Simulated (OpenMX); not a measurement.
GePd:

```
CELL_PARAMETERS angstrom
3.17167 0.00000 0.00000
0.00000 3.17167 0.00000
0.00000 0.00000 3.17167
ATOMIC_POSITIONS crystal
Ge 0.00000 0.00000 0.00000
Pd 0.50000 0.50000 0.50000
```

The cell was built by a generator and needn't be a form met in nature.

Base run:

- Program: OpenMX 3.8.5
- Functional: PBE
- Potentials or basis: OpenMX 2013 PBE set, Ge7.0-s3p2d2, Pd7.0-s3p2d2, grid cutoff 400 Ry
- k mesh: 7 × 7 × 7
- Occupations: fermi-dirac, width 0.05 eV
- Spin: no spin polarisation

Its results: band gap on the k mesh none (metal or under the smearing width); pressure 2.8 GPa.

Problem. The run is repeated on the same cell with these changes: dispersion from none to D3(BJ). What comes out?

Solution. Band gap on the k mesh none (metal or under the smearing width); pressure -2.6 GPa.

Dispersion adds attraction, which lowers the pressure at fixed volume and, as a term added to the energy, leaves the levels alone.

Caveats: the basis of atomic orbitals isn't converged, which shifts pressures, moduli and gaps; pairwise dispersion overbinds metals, which lowers pressure and volume (some runs).

Not every run made on this cell is shown here.

Wall-clock times with 2 atoms in the input: PBE single point, 2.7 min; PBE+D3(BJ) single point, 2.7 min. They ran on one thread of Intel Xeon 6975P-C (Granite Rapids). The times give a sense of scale, and aren't a controlled comparison. The hosts were shared with other jobs.
